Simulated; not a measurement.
**Si started in the widest void in β-Si3N4, 43 atoms, charge +1 (first site at 0.068, 0.075, 0.448 in fractions of the cell)**

All numbers come from an electronic-structure code (PAW, plane waves, no spin–orbit coupling) at the single k point (¼, ¼, ¼) without its symmetry partners. The atoms were relaxed with PBEsol in a fixed cell; other functionals are single points on those atoms unless said otherwise. The valence top and gap of the host come from its small cell on a dense mesh, with the band extrema sought between the mesh points, lined up by the mean potential, PBEsol gap 4.19 eV, HSE06 gap 5.76 eV. The charge correction uses an assumed dielectric constant of 8.

Cell: a = 7.625 Å, b = 7.625 Å, c = 8.731 Å, α = 90.00°, β = 90.00°, γ = 120.00°.

Nearest atoms after relaxation, from the placed atom (for vacancies from the middle of the vacant sites): N at 2.50 Å, N at 2.52 Å, N at 2.52 Å, N at 2.53 Å, N at 2.54 Å, N at 2.55 Å, Si at 2.82 Å, Si at 2.82 Å.

Chemical potentials μ are those of reference phases of the elements at zero temperature by the same functional (the usual solids, diamond for C, grey Sn, and the molecules H2, N2, O2, F2, Cl2, Br2 and S8).

| functional | E(defect) − E(host) − Σ nμ + q·E_VBM (eV) | monopole (eV) | alignment (eV) | formation energy at E_F = VBM (eV) | moment (μB) | wall time, shared host |
| --- | --- | --- | --- | --- | --- | --- |
| PBEsol | 2.73 | 0.33 | 0.45 | 3.51 | 1.0 | 46 s on NVIDIA H100 (relaxation) |

Q: Estimate the formation energy and moment that HSE06 gives on these atoms.

A: 3.36 eV at E_F = VBM (2.56 eV before the monopole term 0.33 eV and the alignment 0.47 eV), moment 1.0 μB.

HSE06 one-electron levels near the gap (the ten most localised at most), from the host's valence top, not corrected for the charge's images:

| level (eV) | spin | filling | atoms sharing it | element of the atom with most weight |
| --- | --- | --- | --- | --- |
| -0.06 | up | 1.00 | 7.8 | Si |
| 0.38 | down | 1.00 | 6.6 | Si |
| 2.34 | up | 1.00 | 3.1 | Si |
| 4.47 | down | 0.00 | 3.6 | Si |
| 5.01 | up | 0.00 | 5.2 | Si |
| 5.19 | up | 0.00 | 5.5 | Si |
| 5.20 | down | 0.00 | 5.5 | Si |
| 5.40 | down | 0.00 | 5.8 | Si |

All elements are taken at their own reference at once; growth conditions shift these energies, within the limits that competing phases set.

One k point and a cell of this size can leave errors of several tenths of an eV in such numbers.
